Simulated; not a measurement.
Phonon dispersion of RbSi$_{2}$

Level of theory: DFT PBE, scalar-relativistic, plane waves, PAW. Cutoff 420 eV, 12×12×8 k-points (Γ-centred), Fermi-Dirac smearing of 0.15 eV. No spin polarisation. Phonons by linear response, acoustic sum rule imposed.

The cell, relaxed at this level:
```xyz
3
Lattice="3.9727 0.0000 0.0000 -1.9864 3.4405 0.0000 0.0000 0.0000 6.0529" Properties=species:S:1:pos:R:3 pbc="T T T"
Rb    0.0000    0.0000    0.0000
Si    0.0000    2.2937    2.7154
Si    1.9864    1.1468    3.3374
```

The structure comes from a generated guess, relaxed at this level; another structure or a mixture of phases may lie lower. In a metal, frequencies and elastic constants depend on the k mesh and the smearing, soft modes and shear constants most. The q mesh is coarse, so values between its points are rough.

Force constants from linear response on a 2×2×1 q mesh.

**Question.** Is the structure dynamically stable on this mesh?

**Answer.** Yes, on this mesh: no mode is imaginary.

**Question.** Give the frequencies (cm⁻¹; i marks imaginary ones) at the irreducible q points, in fractions of the reciprocal vectors.

**Answer.**
```tsv
q	star	frequencies
0.000 0.000 0.000	1	0 0 0 85 85 134 245 463 463
0.000 -0.500 0.000	3	48 62 81 100 119 132 355 360 420
```

Run time: the PBE phonon run behind this took 4.9 min of wall time on one thread of Arm Neoverse V1, with a peak memory of 1 GiB. Command: `dft run input.yaml --threads 1 --pin off --max-ram 2560MiB --backend cpu --events-out ev --progress --plain --runs-dir out`. The host was shared, so the time is rough. The program was a development build.
